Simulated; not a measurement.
Guessed and relaxed cells of SbAs

Recipe of this trial structure of SbAs: sheets of the AsP type stacked in turn (P6_3mc, No. 186) (elements of the layers in order: SbAs (AsP type), SbAs (AsP type)). A sheet's type names the database crystal that the layer was cut from.

start.cif

```cif
data_structure
_symmetry_space_group_name_H-M 'P 1'
_symmetry_Int_Tables_number 1
_cell_length_a 4.2071
_cell_length_b 4.2071
_cell_length_c 9.2509
_cell_angle_alpha 90.000
_cell_angle_beta 90.000
_cell_angle_gamma 120.000
_cell_volume 141.80
loop_
_atom_site_label
_atom_site_type_symbol
_atom_site_fract_x
_atom_site_fract_y
_atom_site_fract_z
_atom_site_occupancy
Sb1 Sb 0.33333 0.66667 0.00000 1
Sb2 Sb 0.66667 0.33333 0.50000 1
As1 As 0.66667 0.33333 0.14977 1
As2 As 0.33333 0.66667 0.64977 1
```

Level of theory: DFT PBE+D3(BJ), scalar-relativistic, plane waves, PAW. Cutoff 420 eV, Gaussian smearing, Γ-centred meshes. Cell and atoms relax on a converged mesh. The steps can't lower the symmetry of their start. No spin polarisation.

end.cif

```cif
data_structure
_symmetry_space_group_name_H-M 'P 1'
_symmetry_Int_Tables_number 1
_cell_length_a 3.8213
_cell_length_b 3.8213
_cell_length_c 10.7646
_cell_angle_alpha 90.000
_cell_angle_beta 90.000
_cell_angle_gamma 120.000
_cell_volume 136.13
loop_
_atom_site_label
_atom_site_type_symbol
_atom_site_fract_x
_atom_site_fract_y
_atom_site_fract_z
_atom_site_occupancy
Sb1 Sb 0.33333 0.66667 0.00415 1
Sb2 Sb 0.66667 0.33333 0.50415 1
As1 As 0.66667 0.33333 0.14562 1
As2 As 0.33333 0.66667 0.64562 1
```

The symmetry stays P6_3mc (No. 186). The volume per atom shrinks by 4.0 %, from 35.5 to 34.0 Å³. The shortest distance goes from 2.80 Å (Sb–As) to 2.68 Å (Sb–As). The ratio c/a of the conventional cell changes by a factor of 1.28. The energy falls by about 0.09 eV/atom (the start's value is from the coarse mesh).

* Volume per atom: 34.0 Å³
* Density: 4.8 g/cm³
* Formation energy: +0.178 eV/atom
* Gap on the 12×12×4 mesh of the 4-atom cell: 0.21 eV

The zero of energy is the elements' standard structures at the same level; no fitted shifts are applied. The separate elements lie lower, so it is unstable against them.

The last run used Gaussian smearing of 0.01 eV. Spin–orbit coupling, which can matter for Sb, is left out. Kohn–Sham gaps at this level usually fall short of measured ones. The missing spin–orbit coupling can work the other way here. Small gaps are read on the mesh alone, and bands can cross between its points. A structure relaxed within its symmetry needn't be a true minimum. In all, the 3 runs took 7.4 min on 1 thread of Arm Neoverse V2, on a shared host.
